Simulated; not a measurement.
# HgS (rocksalt type): maximally localised Wannier functions, part 3 of 3

Where do the localised orbitals of HgS (rocksalt type) sit, how far are they spread, and how do the settings change that? The runs, in order: PBE, anion s p, 6×6×6; PBE, anion s p, 4×4×4; PBE, anion s p, 8×8×8; PBE, anion p, 6×6×6; PBE, metal d and anion p, 6×6×6; PBE, metal d, 6×6×6; r2SCAN, anion s p, 6×6×6; r2SCAN, anion p, 6×6×6 (level, trial orbitals, Wannier mesh).

Plane waves, PAW; no spin-orbit coupling unless a run is so named.

## (8) r2SCAN, anion s p, 6×6×6

input.yaml

```yaml
crystal:
  lattice:
    - [0.0, 2.7573210706, 2.7573210706]
    - [2.7573210706, 0.0, 2.7573210706]
    - [2.7573210706, 2.7573210706, 0.0]
  atoms:
    - { symbol: Hg, position: [0.0, 0.0, 0.0] }
    - { symbol: S, position: [0.5, 0.5, 0.5] }
kpoints:
  mp_grid: { grid: [6, 6, 6] }
  band_path:
    path:
      - [[0.0, 0.0, 0.0], [0.5, 6.924531640996e-36, 0.5], [0.625, 0.25, 0.625]]
      - [[0.375, 0.375, 0.75], [0.0, 0.0, 0.0], [0.5, 0.5, 0.5], [0.5, 0.25, 0.75], [0.5, 6.924531640996e-36, 0.5]]
    npoints: 10
hamiltonian:
  xc: r2scan
scf:
  occupations: { method: fermi_dirac, width: 0.02 }
  n_extra_bands: 6
output:
  forces: false
  stress: false
  eigenvalues: true
  wannier:
    kmesh: [6, 6, 6]
    projections: [{ species: S, l: s, shell: 3 }, { species: S, l: p, shell: 3 }]
    minimise: true
    write_hr: true
    conv_tol: 1.0e-08
    max_iter: 3000
  write_density: true
  write_potential: true
  elf: true
  volumetric_format: npy
```

Launch:

```bash
$ dft run input.yaml --threads 4 --pin off --max-ram 3686MiB --backend cpu --events-out ev --progress --plain --runs-dir out
```

The log of the run (excerpt; [...] marks lines left out):

```text
Warning: RAYON_NUM_THREADS=4 ignored (pool sized by the plan → 4); use --threads N
scf.n_extra_bands = 6 over 13 filled bands (N_el = 26.0): the run solves 19 bands
[...]
Pseudopotentials: kind: paw
Pseudopotential: Hg, paw, valence charge 20, recommended cutoff 500 eV (meta_gga), Hg.paw
Pseudopotential: S, paw, valence charge 6, recommended cutoff 500 eV (meta_gga), S.paw
Functional definition: r2SCAN
[...]
Crystal: 2 atoms, lattice volume = 41.927 Å³
Basis set: ecut = 500 eV, 1067 PW (Γ), exchange–correlation on 120×120×120 points (64 copies of the dense FFT grid, shifted against one another)
[...]
WARN: eigensolver did not converge (k=4): 1 band(s) unlocked after 20 sweeps at ethr=1.53e-12 eV (storage-precision floor; scheduled 1.00e-12 eV) (lowest unlocked band 18, counted from 0; max residual 2.63e-6 eV among the unlocked bands, 2.63e-6 eV over every band; other slots of this [...]
SCF converged after 6 iterations
Free energy (F): -14733.744065 eV
[...]
E sigma→0 (E₀):  -14733.743530 eV
Entropy (-TS):   -0.001069 eV (-0.535 meV/atom)
Fermi energy:    10.866739 eV
[...]
--- Band table (eV; the first three rows and the last of 16) ---
  k-point 0: bands = ["-105.8380", "-53.7105", "-53.7105", "-53.7105", "-3.2189", "4.1015", "4.1015", "4.1015", "4.1114", "4.1114", "9.3501", "9.3501", "9.3501", "10.3154", "20.7531", "20.7531", "20.7531", "21.9047", "22.5464"]
[...]
Wannier search: line search 1 of at most 3000: gauge-dependent spread (as the search counts it) 1.5093442 Å², largest recent change 3.2e-1 Å² and fall left 1.1e-3 Å² against conv_tol 1.0e-8 Å², 0 stops escaped
```

It took 3.6 s on 4 threads of Arm Neoverse N1, shared host; peak memory 0.44 GiB.

The eigensolver's warning concerns residuals under 0.0001 eV, too small to move the results.

wannier.win names the bands that the functions span: 5, 11-13 (counted from 1; 13 are filled by count, though the bands overlap).

The head of wannier.spreads.toml:

```toml
omega_i_ang2 = 12.904445200455754
omega_d_ang2 = 0.00654591444401913
omega_od_ang2 = 0.9831399988063158
omega_total_ang2 = 13.89413111370609
least_projectability = 0.5381133963399352
b_vectors_match_mmn = true
n_iter = 34
converged = true
rejected_fitted_steps = 1
```

The functions (centres in Å, on-site energies from the highest level of the last filled band):

| n | x | y | z | spread (Å²) | on-site (eV) | nearest atoms | distance (Å) |
| --- | --- | --- | --- | --- | --- | --- | --- |
| 1 | 2.525 | 2.989 | 2.989 | 3.474 | -5.293 | S2 | 0.40 |
| 2 | 2.989 | 2.525 | 2.989 | 3.474 | -5.293 | S2 | 0.40 |
| 3 | 2.525 | 2.525 | 2.525 | 3.474 | -5.293 | S2 | 0.40 |
| 4 | 2.989 | 2.989 | 2.525 | 3.474 | -5.293 | S2 | 0.40 |

Along the path each interpolated band stays within 0.01, 0.23, 0.19, 0.07 eV of the nearest computed level, from the lowest band up.

## (9) r2SCAN, anion p, 6×6×6

Edit input.yaml of step 8 so:

```diff
@@ -26,3 +26,3 @@
     kmesh: [6, 6, 6]
-    projections: [{ species: S, l: s, shell: 3 }, { species: S, l: p, shell: 3 }]
+    projections: [{ species: S, l: p, shell: 3 }]
     minimise: true
```

Launch:

```bash
$ dft run input.yaml --threads 4 --pin off --max-ram 3686MiB --backend cpu --events-out ev --progress --plain --runs-dir out
```

The log of the run (excerpt; [...] marks lines left out):

```text
Warning: RAYON_NUM_THREADS=4 ignored (pool sized by the plan → 4); use --threads N
scf.n_extra_bands = 6 over 13 filled bands (N_el = 26.0): the run solves 19 bands
[...]
[... 4 set-up lines as earlier in the session ...]
[...]
Crystal: 2 atoms, lattice volume = 41.927 Å³
Basis set: ecut = 500 eV, 1067 PW (Γ), exchange–correlation on 120×120×120 points (64 copies of the dense FFT grid, shifted against one another)
[...]
WARN: eigensolver did not converge (k=4): 1 band(s) unlocked after 20 sweeps at ethr=1.53e-12 eV (storage-precision floor; scheduled 1.00e-12 eV) (lowest unlocked band 18, counted from 0; max residual 2.63e-6 eV among the unlocked bands, 2.63e-6 eV over every band; other slots of this [...]
SCF converged after 6 iterations
Free energy (F): -14733.744065 eV
[...]
E sigma→0 (E₀):  -14733.743530 eV
Entropy (-TS):   -0.001069 eV (-0.535 meV/atom)
Fermi energy:    10.866739 eV
[...]
--- Band table (eV; the first three rows and the last of 16) ---
  k-point 0: bands = ["-105.8380", "-53.7105", "-53.7105", "-53.7105", "-3.2189", "4.1015", "4.1015", "4.1015", "4.1114", "4.1114", "9.3501", "9.3501", "9.3501", "10.3154", "20.7531", "20.7531", "20.7531", "21.9047", "22.5464"]
[...]
Wannier search: line search 1 of at most 3000: gauge-dependent spread (as the search counts it) 0.3955497 Å², largest recent change 5.7e-2 Å² and fall left 1.4e-4 Å² against conv_tol 1.0e-8 Å², 0 stops escaped
```

Run time: 3.4 s. Hardware: 4 threads of Arm Neoverse N1, shared host; peak memory 0.44 GiB.

The eigensolver's warning concerns residuals under 0.0001 eV, too small to move the results.

wannier.win names the bands that the functions span: 11-13 (counted from 1; 13 are filled by count, though the bands overlap).

The head of wannier.spreads.toml:

```toml
omega_i_ang2 = 12.752468351770709
omega_d_ang2 = 0.000000000000000000000000004850586019790294
omega_od_ang2 = 0.31372335705087356
omega_total_ang2 = 13.066191708821583
least_projectability = 0.5013587521207179
b_vectors_match_mmn = true
n_iter = 28
converged = true
rejected_fitted_steps = 0
```

The functions (centres in Å, on-site energies from the highest level of the last filled band):

| n | x | y | z | spread (Å²) | on-site (eV) | nearest atoms | distance (Å) |
| --- | --- | --- | --- | --- | --- | --- | --- |
| 1 | 2.757 | 2.757 | 2.757 | 4.355 | -2.686 | S2 | 0.00 |
| 2 | 2.757 | 2.757 | 2.757 | 4.355 | -2.686 | S2 | 0.00 |
| 3 | 2.757 | 2.757 | 2.757 | 4.355 | -2.686 | S2 | 0.00 |

Along the path each interpolated band stays within 0.23, 0.20, 0.08 eV of the nearest computed level, from the lowest band up.

## (10) Comparison

| run | functions | total spread (Å²) | invariant part (Å²) | mean spread (Å²) | largest miss of a band (eV) | time |
| --- | --- | --- | --- | --- | --- | --- |
| PBE, anion s p, 6×6×6 | 4 | 14.601 | 13.562 | 3.650 | 0.28 | 2.3 s |
| PBE, anion s p, 4×4×4 | 4 | 12.084 | 11.170 | 3.021 | 0.47 | 1.7 s |
| PBE, anion s p, 8×8×8 | 4 | 15.775 | 14.708 | 3.944 | 0.20 | 3.3 s |
| PBE, anion p, 6×6×6 | 3 | 13.739 | 13.376 | 4.580 | 0.28 | 2.1 s |
| PBE, metal d and anion p, 6×6×6 | 8 | 12.960 | 12.042 | 1.620 | 0.29 | 2.7 s |
| PBE, metal d, 6×6×6 | 5 | 9.385 | 8.828 | 1.877 | 0.17 | 2.3 s |
| r2SCAN, anion s p, 6×6×6 | 4 | 13.894 | 12.904 | 3.474 | 0.23 | 3.6 s |
| r2SCAN, anion p, 6×6×6 | 3 | 13.066 | 12.752 | 4.355 | 0.23 | 3.4 s |

## (11) What came out

What follows sums up all 3 parts.

| quantity | value |
| --- | --- |
| total spread, PBE, anion s p, 6×6×6 | 14.60 Å² over 4 functions |
| total spread, PBE, anion s p, 4×4×4 | 12.08 Å² over 4 functions |
| total spread, PBE, anion s p, 8×8×8 | 15.77 Å² over 4 functions |
| total spread, PBE, anion p, 6×6×6 | 13.74 Å² over 3 functions |
| total spread, PBE, metal d and anion p, 6×6×6 | 12.96 Å² over 8 functions |
| total spread, PBE, metal d, 6×6×6 | 9.38 Å² over 5 functions |
| total spread, r2SCAN, anion s p, 6×6×6 | 13.89 Å² over 4 functions |
| total spread, r2SCAN, anion p, 6×6×6 | 13.07 Å² over 3 functions |
| centres of the first set | 0.40 Å from the nearest atom |

With PBE, anion s p, 6×6×6 the 4 functions move off the atoms, with a mean spread of 3.65 Å²; 93 % of the total is gauge invariant. The total spread goes from 12.08 Å² on 4×4×4 to 15.77 Å² on 8×8×8: finite differences in k understate it on coarse meshes, while the largest miss of a band goes from 0.47 to 0.20 eV. On one set and mesh the functional gives 14.60 (PBE), 13.89 (r2SCAN) Å².
